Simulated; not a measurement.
Theory: DFT PBE, scalar-relativistic, plane waves, PAW. Settings: cutoff 420 eV, Γ-centred meshes spaced at most about 0.3 Å⁻¹, and about 0.25 Å⁻¹ or finer for metals (2π included), Gaussian smearing. Cells run with spin keep no moment; the others have no spin polarisation.

Temperature and zero-point effects are left out.

Compare these two cells of Mg₃NiS₄, each relaxed at this level.

A.

```
Mg Ni S
1.0
     5.11022    0.00000    0.00000
     0.00000    5.11022    0.00000
     0.00000    0.00000    5.11022
Mg Ni S
3 1 4
Direct
  0.50000 0.00000 0.50000
  0.50000 0.50000 0.00000
  0.00000 0.50000 0.50000
  0.00000 0.00000 0.00000
  0.00000 0.50000 0.00000
  0.50000 0.50000 0.50000
  0.00000 0.00000 0.50000
  0.50000 0.00000 0.00000
```

B.

```
Mg Ni S
1.0
    -2.56621    2.56621    5.07349
     2.56621   -2.56621    5.07349
     2.56621    2.56621   -5.07349
Mg Ni S
3 1 4
Direct
  0.75000 0.25000 0.50000
  0.25000 0.75000 0.50000
  0.50000 0.50000 0.00000
  0.00000 0.00000 0.00000
  0.50000 0.00000 0.50000
  0.00000 0.50000 0.50000
  0.23044 0.23044 0.00000
  0.76956 0.76956 0.00000
```

Task: Which placement of the atoms is lower in energy, and by how much?

Result: B is lower, by 8 meV/atom. The two share one framework of sites and differ in which element sits where. A has Mg and Ni ordered on rock salt sites, space group Pm-3m (No. 221), 16.7 Å³/atom and no gap on its mesh; B has Mg and Ni ordered on rock salt sites, space group I4/mmm (No. 139), 16.7 Å³/atom and no gap. Counting S atoms around Mg and Ni (those within 1.25 times the shortest such distance or 1.15 times the sum of covalent radii, 1.27 where that leaves under three; a plus sign parts nearer from farther groups), A has Mg 6, Ni 6 and B has Mg 6, Ni 2+4. In A, Mg is surrounded by 6 S at 2.56 Å; around Ni lie 6 S at 2.56 Å; around S on a site of symmetry 4/mmm lie 2 Ni at 2.56 Å and 4 Mg at 2.56 Å; 1 more site not described. In B, around Mg on a site of symmetry -4m2 lie 6 S at 2.54–2.57 Å; Ni has 2 S at 2.34 Å and 4 S at 2.57 Å; around S on a site of symmetry mmm lie 4 Mg at 2.54–2.57 Å and 2 Ni at 2.57 Å; 2 more sites not described. Both come from invented guesses. Shaken at random and relaxed again, B came back.

For metals, differences of a few meV/atom aren't resolved. No Hubbard U is applied to the 3d shell of Ni. Cells without such a test can be saddle points.
